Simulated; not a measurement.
Method: DFT PBE, scalar-relativistic, plane waves, PAW. All cells share a 420 eV cutoff and Γ-centred k meshes spaced at most about 0.3 Å⁻¹ (about 0.25 or finer for metals, 2π included). No spin polarisation.

These are static total energies at zero pressure.

**Question.** Which of these relaxed structures of Ti4Mo is the lowest in energy?
A.

```
Ti Mo
1.0
     0.00000    2.40020   11.35229
     1.54938    0.00000   11.35229
     1.54938    2.40020    0.00000
Ti Mo
4 1
Direct
  0.59194 0.59194 0.40806
  0.19870 0.19870 0.80130
  0.40806 0.40806 0.59194
  0.80130 0.80130 0.19870
  0.00000 0.00000 0.00000
```

B.

```
Ti Mo
1.0
     2.29019    1.32224    4.62171
    -2.29019    1.32224    4.62171
     0.00000   -2.64449    4.62171
Ti Mo
4 1
Cartesian
  0.0000 0.0000 5.5150
  0.0000 0.0000 8.3501
  0.0000 0.0000 11.3590
  0.0000 0.0000 2.5062
  0.0000 0.0000 0.0000
```

C.

```
Ti Mo
1.0
    -1.58552    1.58552    8.39608
     1.58552   -1.58552    8.39608
     1.58552    1.58552   -8.39608
Ti Mo
4 1
Cartesian
  0.0000 0.0000 3.3154
  0.0000 0.0000 9.8845
  0.0000 0.0000 6.9077
  0.0000 0.0000 13.4768
  0.0000 0.0000 0.0000
```

**Answer.** B. The next of these, C, lies 46 meV/atom higher. Forms: B R-3m; C I4/mmm; A Fmmm. Counting all near atoms (those within 1.25 times the shortest distance at each site; a plus sign parts nearer from farther groups; a slash parts the counts of unlike sites): B has Ti 11/14, Mo 2+6; C has Ti 13, Mo 8+6; A has Ti 12/14, Mo 14. All come from invented guesses. The lowest form computed isn't among them: it has Ti and Mo ordered on bcc sites, space group I4/m (No. 87), 16.9 Å³/atom and lies 5 meV/atom below the best shown.

The k mesh leaves some 4 meV/atom of noise in the energy of each metallic cell. Cells relaxed within their symmetry can be saddle points. Some candidate types were left out of the draw beforehand, so a known form may be missing.
